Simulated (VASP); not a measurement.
Wanted: the native input for a VASP 6.6.1 run.

```yaml
Task: single point
Functional: PBE
Potentials_or_basis: VASP PAW PBE potentials, release 64 (Eu, O)
Cutoff: 520 eV
k_mesh: 6 × 6 × 6
Occupations: gaussian, width 0.05 eV
Spin: collinear spin, typed start
Starting_moments: "[7.0, 0.0] μB"
Hubbard_terms: Eu f U = 4.0 eV, J = 0.9 eV
Dipole_correction: no
LDAUTYPE: 1
Hund's_J: 0.9
Further_INCAR_settings: ALGO = Normal; EDIFF = 1e-07; NBANDS = 22
```

The structure of EuO lies in POSCAR:

```
EuO
1.0
    0.0000000000      2.8079997800      2.8079997800
    2.8079997800      0.0000000000      2.8079997800
    2.8079997800      2.8079997800      0.0000000000
Eu O
1 1
Direct
    0.0000000000      0.0000000000      0.0000000000
    0.2500000000      0.2500000000      0.2500000000
```

Measurements of this composition are mostly on another form, of space group No. 225.

One way to write it, as run:

INCAR

```
SYSTEM = EuO
ALGO     = Normal         ! electronic algorithm
EDIFF    = 1E-7           ! SCF threshold, eV
ENCUT    = 520            ! plane-wave cutoff, eV
GGA      = PE             ! functional
ISIF     = 2              ! what is computed and relaxed
ISMEAR   = 0              ! smearing method
ISPIN    = 2              ! spin polarisation
LASPH    = .True.         ! aspherical terms in the spheres
LCHARG   = .True.         ! write CHGCAR
LDAU     = .True.         ! DFT+U
LDAUJ    = 0.9 0        
LDAUL    = 3 -1           ! shell
LDAUPRINT= 1            
LDAUTYPE = 1            
LDAUU    = 4 0            ! U, eV
LELF     = .True.         ! ELF
LMAXMIX  = 6              ! l up to which the mixer works
LORBIT   = 11             ! projections on sites
LREAL    = .False.        ! projectors in reciprocal space
LVHAR    = .True.       
LWAVE    = .False.        ! write WAVECAR
MAGMOM   = 7 0            ! initial moments
NBANDS   = 22             ! bands
NELM     = 150            ! most SCF steps
PREC     = Accurate       ! precision mode
SIGMA    = 0.05           ! smearing width, eV
```

KPOINTS

```
k-points
0
Gamma
  6 6 6
  0 0 0
```

Potentials or basis: VASP PAW PBE potentials, release 64 (Eu, O).

Command:

```sh
$ cat potpaw_PBE.64/Eu/POTCAR potpaw_PBE.64/O/POTCAR > POTCAR
$ mpirun -np 1 vasp_std > vasp.out
```

It gave:

```json
{
  "Pressure": "-3.6 GPa",
  "Band gap on the k mesh": "none (metal or under the smearing width)",
  "Net moment": "6.99 μB per cell",
  "Site moments": "Eu +6.62; O -0.08 μB",
  "Valence electrons inside the program's atomic spheres": "Eu 14.85; O 4.96"
}
```

Caveat: spin-orbit coupling is left out, which moves the levels of the heavy elements; a cell with one magnetic atom can't hold antiferromagnetic order, which such compounds often take.

It took 53 s on 1 thread of Intel(R) Xeon(R) Platinum 8488C (Sapphire Rapids), on a shared host, peak memory 0.21 GiB.
